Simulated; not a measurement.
## Is this Ti2RuO6 structure stable?

The cell was found from a structure generator's guess, not taken from experiment.

All numbers below come from an electronic-structure code, DFT PBE, scalar-relativistic, plane waves, PAW. The final run on the 9-atom cell used 420 eV, a Γ-centred 8×8×6 mesh, 0.01 eV smearing and no spin polarisation.

```xyz
9
Lattice="4.8497 -2.8782 0.0000 4.8497 2.8782 0.0000 -0.1763 0.0000 6.3061" Properties=species:S:1:pos:R:3 pbc="T T T"
Ti    7.1171    1.4851    1.0336
Ti    2.4059    1.4851    5.2726
Ru    4.7615   -0.0398    3.1531
O     2.0540    0.1439    0.1028
O     3.5416   -1.1641    2.3142
O     3.9967    0.9941    4.4785
O     5.9814   -1.1641    3.9920
O     5.5264    0.9941    1.8276
O     7.4691    0.1439    6.2033
```

Formation energies are uncorrected and refer to the elements' standard structures at the same level (O₂ as a molecule).

Problem. These tests were run: energy against the elements; phonons at Γ. What do they show?

Solution.

```csv
test,result
energy against the elements,−2.094 eV/atom
phonons at Γ,lowest optical mode 58 cm⁻¹
```

It fails none of these tests. Other phases of the system weren't compared here, so this isn't yet thermodynamic stability. Phonons away from Γ weren't computed.

The run for the phonons used an 8×8×6 k mesh.

Wall-clock times, where recorded: PBE single point (9 atoms), 21 s; PBE cell relaxation (2 runs, 9 atoms), 3.5 to 8.1 min each; PBE phonon run, 14 min. They ran on 4 threads of Arm Neoverse V2. This isn't a like-for-like benchmark. The hosts were shared, and the program was a development build.
